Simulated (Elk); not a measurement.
Fractional nuclear charges stand for the mean of neighbouring elements (the virtual-crystal approximation); no such atom exists.

Elk 11.2.3 (with local patches), all-electron APW+lo, PBEsol, scalar-relativistic bands, R·Kmax = 7.5, lmax = 8, energies extrapolated to zero smearing, Fermi–Dirac smearing of 0.082 eV, spheres of 2.50 bohr, meshes bcc 17×17×17, fcc 16×16×16, hcp 15×15×8; all structures at 16.54 Å³/atom, hcp at c/a = 1.62. For eight real non-magnetic metals such differences agreed with a second LAPW code within 2 meV/atom on the same meshes, but the meshes themselves leave up to 10 meV/atom. N(EF) comes from the interpolated density of states. The volume was set, not relaxed.

```
structure  E − E(bcc, no spin) (meV/atom)  N(EF), interpolated DOS (states/eV/atom)
      bcc                             0.0                                      2.14
      fcc                           -79.3                                      1.52
      hcp                          -147.4                                      0.83
```

Which nuclear charge gives this table?

Z = 21.81, between Sc and Ti. Neighbours weren't tried against these numbers.

Time and hardware: 3 timed runs behind this took 18 to 42 s of wall time each, on one thread of Arm Neoverse N1. Launch command: `OMP_NUM_THREADS=1 elk`. The hosts were shared with other jobs, which can slow a run.
